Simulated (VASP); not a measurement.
# C: levels at Γ with a hybrid functional

C, Fd-3m (no. 227), 2 atoms in the cell. HF with LDA correlation; PAW potentials C (PBE set).

Exchange at q = 0: default.

## Input

INCAR.step1:
```
ALGO     = Normal         # electronic algorithm
EDIFF    = 1E-5           # SCF threshold, eV
ENCUT    = 700            # plane-wave cutoff, eV
GGA      = PE             # functional
GGA_COMPAT= F            
ISIF     = 2              # what is computed and relaxed
ISMEAR   = 0              # smearing method
KPAR     = 4            
LASPH    = T              # aspherical terms in the spheres
LCHARG   = F              # write CHGCAR
LREAL    = F              # projectors in reciprocal space
LWAVE    = T              # write WAVECAR
NBANDS   = 11             # bands
NELM     = 150            # most SCF steps
PREC     = Accurate       # precision mode
SIGMA    = 0.02           # smearing width, eV
```

INCAR.step2, as INCAR.step1 but for:
```
- EDIFF = 1E-5
- GGA = PE
- LWAVE = T
+ AEXX = 1.0
+ AGGAC = 0.0
+ ALDAC = 1.0
+ EDIFF = 1E-7
+ GGA = CA
+ HFRCUT = 0
+ ISTART = 1
+ LHFCALC = T
+ LMAXFOCK = 6
+ LWAVE = F
+ PRECFOCK = Normal
```

KPOINTS:
```
Automatic mesh
0
Gamma
  10 10 10
  0 0 0
```

POSCAR:
```
C
1.0
    0.0000000000      1.7833700000      1.7833700000
    1.7833700000      0.0000000000      1.7833700000
    1.7833700000      1.7833700000      0.0000000000
C
2
Direct
    0.7500000000      0.7500000000      0.7500000000
    0.5000000000      0.5000000000      0.5000000000
```

Commands (each step's output is kept before the next begins):
```
cat potpaw_PBE.64/C/POTCAR > POTCAR
cp INCAR.step1 INCAR
mpirun -np 4 vasp_std > vasp.out
cp INCAR.step2 INCAR
mpirun -np 4 vasp_std > vasp.out
```

## Result

- Direct gap at Γ (eV): 14.86
- Width of the valence levels at Γ (eV): 29.21
- Gap on the mesh (eV): 12.76

VASP 6.6.1 took 1307 s on 4 cores (Intel Xeon Platinum 8488C (Sapphire Rapids)), a shared host.
